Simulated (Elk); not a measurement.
# Eigenvalues along a path: Pd (fcc type), speed of light × 0.85

```
CELL_PARAMETERS angstrom
0.00000 1.92109 1.92109
1.92109 0.00000 1.92109
1.92109 1.92109 0.00000
ATOMIC_POSITIONS crystal
Pd 0.00000 0.00000 0.00000
```

The cell is held at a set volume and isn't relaxed, so it needn't be at zero pressure.

All numbers are LDA results (with spin–orbit coupling) from Elk 11.2.3 (with local patches), with a Γ-centred 17×17×17 k mesh, Fermi–Dirac smearing of 0.082 eV, R·Kmax = 7.5, lmax = 8, sphere radii Pd 2.37 bohr, no spin polarisation. Methods: all-electron APW+lo with Dirac cores.

This run: fcc, speed of light scaled by 0.85.

The speed of light is scaled for the sake of the experiment; factors under 1 make relativity stronger than in nature.

Elk's basis wasn't converged run by run.

Path points, in fractions of the reciprocal vectors: Γ (0.000, 0.000, 0.000), X (0.500, 0.000, 0.500), U (0.625, 0.250, 0.625), K (0.375, 0.375, 0.750), L (0.500, 0.500, 0.500), W (0.500, 0.250, 0.750). The distance column jumps between branches of the path. Levels in eV from the Fermi level; bands 9 to 20, counted from the lowest band of the run. The gap is zero.

```
# k(1/Å) point b9 b10 b11 b12 b13 b14 b15 b16 b17 b18 b19 b20
0.000 Γ -8.03 -8.03 -3.32 -3.32 -3.31 -3.31 -2.88 -2.88 -1.30 -1.30 -1.30 -1.30
0.234 - -7.77 -7.77 -3.40 -3.40 -3.21 -3.21 -2.82 -2.82 -1.44 -1.44 -1.24 -1.24
0.467 - -7.04 -7.04 -3.73 -3.73 -2.90 -2.90 -2.51 -2.51 -1.78 -1.78 -1.08 -1.08
0.701 - -6.04 -6.04 -4.22 -4.22 -2.54 -2.54 -1.95 -1.95 -1.89 -1.89 -0.83 -0.83
0.934 - -5.42 -5.42 -4.75 -4.75 -1.95 -1.95 -1.32 -1.32 -1.26 -1.26 -0.53 -0.53
1.168 - -5.51 -5.51 -5.19 -5.19 -0.82 -0.82 -0.59 -0.59 -0.16 -0.16 -0.07 -0.07
1.402 - -5.78 -5.78 -5.46 -5.46 -0.22 -0.22 -0.11 -0.11 0.34 0.34 1.89 1.89
1.635 X -5.90 -5.90 -5.56 -5.56 -0.13 -0.13 0.14 0.14 0.56 0.56 3.00 3.00
1.828 - -5.79 -5.79 -5.46 -5.46 -0.41 -0.41 -0.19 -0.19 0.36 0.36 3.76 3.76
2.021 - -5.52 -5.52 -5.11 -5.11 -1.33 -1.33 -0.59 -0.59 0.15 0.15 5.29 5.29
2.213 U -5.19 -5.19 -4.57 -4.57 -2.25 -2.25 -1.07 -1.07 -0.17 -0.17 7.05 7.05
3.215 K -5.19 -5.19 -4.57 -4.57 -2.25 -2.25 -1.07 -1.07 -0.17 -0.17 7.05 7.05
3.432 - -4.76 -4.76 -3.97 -3.97 -3.05 -3.05 -1.57 -1.57 -0.57 -0.57 5.57 5.57
3.649 - -4.40 -4.40 -3.73 -3.73 -3.47 -3.47 -1.93 -1.93 -1.04 -1.04 3.46 3.46
3.865 - -4.52 -4.52 -3.90 -3.90 -3.33 -3.33 -2.12 -2.12 -1.54 -1.54 1.67 1.67
4.082 - -5.26 -5.26 -3.92 -3.92 -3.06 -3.06 -2.12 -2.12 -1.94 -1.94 0.25 0.25
4.299 - -6.25 -6.25 -3.76 -3.76 -2.95 -2.95 -2.37 -2.37 -1.83 -1.83 -0.72 -0.72
4.516 - -7.17 -7.17 -3.52 -3.52 -3.08 -3.08 -2.64 -2.64 -1.60 -1.60 -1.17 -1.17
4.733 - -7.81 -7.81 -3.36 -3.36 -3.25 -3.25 -2.83 -2.83 -1.38 -1.38 -1.29 -1.29
4.949 Γ -8.03 -8.03 -3.32 -3.32 -3.31 -3.31 -2.88 -2.88 -1.30 -1.30 -1.30 -1.30
5.185 - -7.77 -7.77 -3.35 -3.35 -3.25 -3.25 -2.83 -2.83 -1.36 -1.36 -1.32 -1.32
5.421 - -7.05 -7.05 -3.46 -3.46 -3.12 -3.12 -2.63 -2.63 -1.47 -1.47 -1.28 -1.28
5.658 - -6.20 -6.20 -3.29 -3.29 -3.10 -3.10 -2.55 -2.55 -1.29 -1.29 -1.01 -1.01
5.894 - -5.82 -5.82 -3.22 -3.22 -2.70 -2.70 -2.20 -2.20 -0.79 -0.79 -0.52 -0.52
6.130 - -5.83 -5.83 -3.36 -3.36 -2.87 -2.87 -0.54 -0.54 -0.24 -0.24 -0.07 -0.07
6.366 L -5.87 -5.87 -3.41 -3.41 -2.94 -2.94 -0.17 -0.17 0.11 0.11 0.63 0.63
6.558 - -5.73 -5.73 -3.43 -3.43 -2.91 -2.91 -0.95 -0.95 -0.04 -0.04 1.72 1.72
6.751 - -5.36 -5.36 -3.63 -3.63 -2.68 -2.68 -1.91 -1.91 -0.11 -0.11 3.20 3.20
6.944 - -4.85 -4.85 -4.00 -4.00 -2.79 -2.79 -2.11 -2.11 -0.18 -0.18 4.78 4.78
7.137 - -4.42 -4.42 -4.29 -4.29 -3.30 -3.30 -1.64 -1.64 -0.12 -0.12 6.42 6.42
7.329 - -4.65 -4.65 -3.93 -3.93 -3.62 -3.62 -1.45 -1.45 0.15 0.15 7.89 7.89
7.522 W -4.75 -4.75 -3.83 -3.83 -3.67 -3.67 -1.47 -1.47 0.30 0.30 8.64 8.64
7.726 - -4.97 -4.97 -4.54 -4.54 -2.76 -2.76 -1.18 -1.18 0.33 0.33 7.13 7.13
7.931 - -5.41 -5.41 -5.11 -5.11 -1.63 -1.63 -0.66 -0.66 0.34 0.34 5.40 5.40
8.135 - -5.77 -5.77 -5.45 -5.45 -0.50 -0.50 -0.21 -0.21 0.40 0.40 3.83 3.83
8.340 X -5.90 -5.90 -5.56 -5.56 -0.13 -0.13 0.14 0.14 0.56 0.56 3.00 3.00
```

Cost: the Elk run behind this took 2.3 min (wall time) on one thread of Arm Neoverse N1. Command: `OMP_NUM_THREADS=1 elk`. The host was shared with other jobs.
